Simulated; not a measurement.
# Nb4N3: the cost of one run

Program: an electronic-structure code. Level of theory: DFT PBE, scalar-relativistic, plane waves, PAW. These are calculated values, not measurements.

## 1. Starting point

Symmetry: I4/mmm, No. 139, tetragonal system. The conventional cell has a = 4.429 Å, b = 4.429 Å, c = 8.712 Å, α = 90.00°, β = 90.00°, γ = 90.00°. Nb (site symmetry mmm) has 4 N at 2.18 to 2.21 Å in its first shell of neighbours. Around Nb (site symmetry 4mm) lie 5 N at 2.21 Å. N (site symmetry -4m2) is surrounded by 6 Nb at 2.18 to 2.21 Å. N (site symmetry 4/mmm) is surrounded by 6 Nb at 2.21 Å.

Structure file:

```
Nb N
1.0
    -2.21461    2.21461    4.35590
     2.21461   -2.21461    4.35590
     2.21461    2.21461   -4.35590
Nb N
4 3
Direct
  0.00000 0.50000 0.50000
  0.74612 0.74612 0.00000
  0.25388 0.25388 0.00000
  0.50000 0.00000 0.50000
  0.25000 0.75000 0.50000
  0.75000 0.25000 0.50000
  0.00000 0.00000 0.00000
```

The structure comes from the Materials Project (structure only).

(A quick probe on a coarse mesh, which set the mesh and smearing, is not shown.)

## 3. Full relaxation

File input.yaml:

```yaml
crystal:
  lattice:
    - [-2.214605, 2.214605, 4.355904]
    - [2.214605, -2.214605, 4.355904]
    - [2.214605, 2.214605, -4.355904]
  atoms:
    - { symbol: Nb, position: [0.0, 0.5, 0.5] }
    - { symbol: Nb, position: [0.746122, 0.746122, 0.0] }
    - { symbol: Nb, position: [0.253878, 0.253878, 0.0] }
    - { symbol: Nb, position: [0.5, 0.0, 0.5] }
    - { symbol: "N", position: [0.25, 0.75, 0.5] }
    - { symbol: "N", position: [0.75, 0.25, 0.5] }
    - { symbol: "N", position: [0.0, 0.0, 0.0] }
basis:
  ecutwfc: 420
kpoints:
  mp_grid: { grid: [12, 12, 12] }
hamiltonian:
  xc: pbe
scf:
  occupations: { method: gaussian, width: 0.1 }
output:
  forces: true
  stress: true
  eigenvalues: true
relax:
  adjacent_minimum: "off"
  f_tol: 0.005
  max_steps: 80
  cell: { stress_tol: 0.05 }
```

Run with:

```console
$ dft run input.yaml --threads 4 --pin off --max-ram 9216MiB --backend cpu --events-out ev --progress --plain --runs-dir out
```

Q: Estimate wall time and peak memory on 4 threads of Intel Xeon at 2.50GHz (Skylake/Cascade Lake), shared host.

About 2.3 min, with a peak of 0.76 GiB.
